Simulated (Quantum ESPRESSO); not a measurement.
Write the native input for Quantum ESPRESSO 7.5 that does the following.

```
Task                : band structure
Functional          : PBEsol
Potentials or basis : GBRV 1.5 PBEsol
Cutoff              : 762 eV
Density cutoff      : 6095 eV
k mesh              : 11 × 11 × 10
Occupations         : fermi-dirac, width 0.05 eV
Spin                : no spin polarisation
Mixing beta         : 0.5
Most SCF iterations : 120
SCF threshold       : 4e-10 Ry
```

CuO:

```
CELL_PARAMETERS angstrom
2.83633 0.00000 0.00000
-1.41816 2.45633 0.00000
0.00000 0.00000 2.76811
ATOMIC_POSITIONS crystal
Cu 0.00000 0.00000 0.00000
O 0.66667 0.33333 0.50000
```

Measurements of this composition are mostly on another form, of space group No. 15.

These files were run (other wordings do the same):

pw.in

```
&CONTROL
  calculation = 'scf'
  prefix = 'pwscf'
  outdir = './tmp'
  pseudo_dir = './pseudo'
  tprnfor = .true.
  tstress = .true.
  disk_io = 'low'
/
&SYSTEM
  ibrav = 0
  celldm(1) = 8
  nat = 2
  ntyp = 2
  ecutwfc = 56
  ecutrho = 448
  nbnd = 19
  occupations = 'smearing'
  smearing = 'fd'
  degauss = 0.00367493
/
&ELECTRONS
  conv_thr = 4d-10
  electron_maxstep = 120
  mixing_beta = 0.5
/
ATOMIC_SPECIES
Cu    63.5460 cu_pbesol_v1.2.uspp.F.UPF
O     15.9990 o_pbesol_v1.2.uspp.F.UPF
CELL_PARAMETERS alat
  0.6699847072874   0.0000000000000   0.0000000000000
 -0.3349923524626   0.5802237769764   0.0000000000000
  0.0000000000000   0.0000000000000   0.6538718795346
ATOMIC_POSITIONS crystal
Cu     0.0000000000    0.0000000000    0.0000000000
O      0.6666666667    0.3333333333    0.5000000000
K_POINTS automatic
11 11 10 0 0 0
```

bands.in

```
&CONTROL
  calculation = 'bands'
  prefix = 'pwscf'
  outdir = './tmp'
  pseudo_dir = './pseudo'
  disk_io = 'low'
  verbosity = 'high'
/
&SYSTEM
  ibrav = 0
  celldm(1) = 8
  nat = 2
  ntyp = 2
  ecutwfc = 56
  ecutrho = 448
  nbnd = 19
  occupations = 'smearing'
  smearing = 'fd'
  degauss = 0.00367493
/
&ELECTRONS
  conv_thr = 1d-08
  electron_maxstep = 120
  mixing_beta = 0.5
  diago_full_acc = .true.
  startingwfc = 'random'
/
ATOMIC_SPECIES
Cu    63.5460 cu_pbesol_v1.2.uspp.F.UPF
O     15.9990 o_pbesol_v1.2.uspp.F.UPF
CELL_PARAMETERS alat
  0.6699847072874   0.0000000000000   0.0000000000000
 -0.3349923524626   0.5802237769764   0.0000000000000
  0.0000000000000   0.0000000000000   0.6538718795346
ATOMIC_POSITIONS crystal
Cu     0.0000000000    0.0000000000    0.0000000000
O      0.6666666667    0.3333333333    0.5000000000
K_POINTS crystal
60
 0.0000000000  0.0000000000  0.0000000000 1
 0.0833333333  0.0000000000  0.0000000000 1
 0.1666666667  0.0000000000  0.0000000000 1
 0.2500000000  0.0000000000  0.0000000000 1
 0.3333333333  0.0000000000  0.0000000000 1
 0.4166666667  0.0000000000  0.0000000000 1
 0.5000000000  0.0000000000  0.0000000000 1
 0.4444444444  0.1111111111  0.0000000000 1
 0.3888888889  0.2222222222  0.0000000000 1
 0.3333333333  0.3333333333  0.0000000000 1
 0.2916666667  0.2916666667  0.0000000000 1
 0.2500000000  0.2500000000  0.0000000000 1
 0.2083333333  0.2083333333  0.0000000000 1
 0.1666666667  0.1666666667  0.0000000000 1
 0.1250000000  0.1250000000  0.0000000000 1
 0.0833333333  0.0833333333  0.0000000000 1
 0.0416666667  0.0416666667  0.0000000000 1
 0.0000000000  0.0000000000  0.0000000000 1
 0.0000000000  0.0000000000  0.0833333333 1
 0.0000000000  0.0000000000  0.1666666667 1
 0.0000000000  0.0000000000  0.2500000000 1
 0.0000000000  0.0000000000  0.3333333333 1
 0.0000000000  0.0000000000  0.4166666667 1
 0.0000000000  0.0000000000  0.5000000000 1
 0.0714285714  0.0000000000  0.5000000000 1
 0.1428571429  0.0000000000  0.5000000000 1
 0.2142857143  0.0000000000  0.5000000000 1
 0.2857142857  0.0000000000  0.5000000000 1
 0.3571428571  0.0000000000  0.5000000000 1
 0.4285714286  0.0000000000  0.5000000000 1
 0.5000000000  0.0000000000  0.5000000000 1
 0.4583333333  0.0833333333  0.5000000000 1
 0.4166666667  0.1666666667  0.5000000000 1
 0.3750000000  0.2500000000  0.5000000000 1
 0.3333333333  0.3333333333  0.5000000000 1
 0.2962962963  0.2962962963  0.5000000000 1
 0.2592592593  0.2592592593  0.5000000000 1
 0.2222222222  0.2222222222  0.5000000000 1
 0.1851851852  0.1851851852  0.5000000000 1
 0.1481481481  0.1481481481  0.5000000000 1
 0.1111111111  0.1111111111  0.5000000000 1
 0.0740740741  0.0740740741  0.5000000000 1
 0.0370370370  0.0370370370  0.5000000000 1
 0.0000000000  0.0000000000  0.5000000000 1
 0.5000000000  0.0000000000  0.5000000000 1
 0.5000000000  0.0000000000  0.4285714286 1
 0.5000000000  0.0000000000  0.3571428571 1
 0.5000000000  0.0000000000  0.2857142857 1
 0.5000000000  0.0000000000  0.2142857143 1
 0.5000000000  0.0000000000  0.1428571429 1
 0.5000000000  0.0000000000  0.0714285714 1
 0.5000000000  0.0000000000  0.0000000000 1
 0.3333333333  0.3333333333  0.0000000000 1
 0.3333333333  0.3333333333  0.0714285714 1
 0.3333333333  0.3333333333  0.1428571429 1
 0.3333333333  0.3333333333  0.2142857143 1
 0.3333333333  0.3333333333  0.2857142857 1
 0.3333333333  0.3333333333  0.3571428571 1
 0.3333333333  0.3333333333  0.4285714286 1
 0.3333333333  0.3333333333  0.5000000000 1
```

Potentials or basis: GBRV 1.5 PBEsol.

The run is started by

```sh
$ OMP_NUM_THREADS=1 pw.x -in pw.in > pw.out
$ OMP_NUM_THREADS=1 pw.x -in bands.in > bands.out
```

Results of the run:

```yaml
Pressure: -9.0 GPa
Band_gap_on_the_k_mesh: none (metal or under the smearing width)
```

Caveat: an odd number of electrons without spin polarisation forces a metal; a magnetic or distorted state may lie lower; the run has no spin polarisation; semilocal functionals often make such compounds metallic where correlation or magnetic order opens a gap, which also shifts bond lengths.

It took 38 s on 1 thread of Arm Neoverse V1 (shared host), peak memory 0.15 GiB.
